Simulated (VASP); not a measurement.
## Results of a VASP single-point calculation on SrTe (rocksalt)

POSCAR

```
Sr Te
 1.0000000000000000
    -0.0000000000000000    3.3527582035667987    3.3527582035667987
     3.3527582035667987   -0.0000000000000000    3.3527582035667987
     3.3527582035667987    3.3527582035667987    0.0000000000000000
 Sr  Te
   1   1
Cartesian
 -0.0000000000000000 -0.0000000000000000 -0.0000000000000000
  3.3527582035667987  3.3527582035667987  3.3527582035667987
```

```
gap between bands v and c : 2.14 eV
least direct gap          : 2.89 eV
```

Band v is the last that the valence electrons fill when counted band by band, and c is the next. Levels in eV from the top of v:

```tsv
point	v−1	v	c	c+1
Γ	0.00	0.00	3.52	3.74
X	-0.74	-0.74	2.14	4.53
K	-1.70	-0.94	3.26	5.50
L	-1.07	-1.07	4.36	5.71
W	-1.56	-1.47	4.39	4.39
```

**Question.** Which of these levels of theory gave these results?
A. PBE0
B. PBE with spin–orbit coupling
C. HSE06
D. PBE
E. PBEsol
F. r²SCAN
G. LDA

**Answer.** F.

The INCAR was:

```
LASPH = .TRUE.
ISMEAR = 0
ENCUT = 520
SIGMA = 0.01
LWAVE = .FALSE.
ISIF = 2
NELM = 120
LREAL = .FALSE.
NBANDS = 15
EDIFF = 1E-7
LCHARG = .FALSE.
PREC = Accurate
NSW = 0
ALGO = Normal
METAGGA = R2SCAN
IBRION = -1
```

Run time: the r2SCAN single point behind this (2 atoms in its input) took 66 s (wall time) on one MPI rank of Intel Xeon Platinum 8488C. Command: `mpirun -np 1 vasp_std`. The host was shared with other jobs.
